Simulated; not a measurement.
Level of theory: DFT PBE, scalar-relativistic, plane waves, PAW. All cells share a 420 eV cutoff and Γ-centred k meshes spaced at most about 0.3 Å⁻¹ (about 0.25 or finer for metals, 2π included). No spin polarisation.

Each guess is relaxed in cell and atoms at zero pressure, on a coarse mesh first where it starts far from rest and then on a converged one. The steps can't lower the symmetry of the start, but it can rise. Energies are static (0 K, no zero-point motion).

Two unrelaxed guesses for La₂SbI₃:

A.

```cif
data_structure
_symmetry_space_group_name_H-M 'R-3m:H'
_symmetry_Int_Tables_number 166
_cell_length_a 7.1713
_cell_length_b 7.1713
_cell_length_c 15.1966
_cell_angle_alpha 90.000
_cell_angle_beta 90.000
_cell_angle_gamma 120.000
_cell_volume 676.83
loop_
_atom_site_label
_atom_site_type_symbol
_atom_site_symmetry_multiplicity
_atom_site_Wyckoff_symbol
_atom_site_fract_x
_atom_site_fract_y
_atom_site_fract_z
_atom_site_occupancy
La1 La 6 c 0.33333 0.66667 0.29601 1
Sb1 Sb 3 a 0.00000 0.00000 0.00000 1
I1 I 9 d 0.16667 0.33333 0.83333 1
```

B.

```cif
data_structure
_symmetry_space_group_name_H-M 'P6/mmm'
_symmetry_Int_Tables_number 191
_cell_length_a 7.5863
_cell_length_b 7.5863
_cell_length_c 4.3957
_cell_angle_alpha 90.000
_cell_angle_beta 90.000
_cell_angle_gamma 120.000
_cell_volume 219.09
loop_
_atom_site_label
_atom_site_type_symbol
_atom_site_symmetry_multiplicity
_atom_site_Wyckoff_symbol
_atom_site_fract_x
_atom_site_fract_y
_atom_site_fract_z
_atom_site_occupancy
La1 La 2 d 0.66667 0.33333 0.50000 1
Sb1 Sb 1 b 0.00000 0.00000 0.50000 1
I1 I 3 f 0.00000 0.50000 0.00000 1
```

Task: Do they relax into the same structure? If not, which is lower?

Result: No. B ends lower, by 0.41 eV/atom. A: R-3m at 37.6 Å³/atom → R-3m at 50.6 Å³/atom; B: P6/mmm at 36.5 Å³/atom → P6/mmm at 38.4 Å³/atom. Counting I or Sb atoms around La (for each partner element, those within 1.25 times its shortest distance or 1.15 times the sum of covalent radii, where it is the nearest in units of that sum or under 1.3; a plus sign parts groups by distance over the sum of covalent radii), the end of A has La 3+3 and the end of B has La 6+3. End of A. Conventional cell: a = 7.088 Å, c = 20.919 Å. La is surrounded by 3 I at 3.04 Å and 3 Sb at 4.28 Å; around Sb lie 6 I at 4.04 Å and 6 La at 4.28 Å; around I lie 2 La at 3.04 Å, 4 I at 3.54 Å and 2 Sb at 4.04 Å. End of B. Conventional cell: a = 7.362 Å, c = 4.911 Å. La has 6 I at 3.25 Å, 3 Sb at 4.25 Å and 3 La at 4.25 Å; Sb is surrounded by 6 La at 4.25 Å and 12 I at 4.42 Å; I is surrounded by 4 La at 3.25 Å, 4 I at 3.68 Å and 4 Sb at 4.42 Å.

Ends held by symmetry can be saddle points. Spin–orbit coupling, which can matter for I and Sb, is left out.
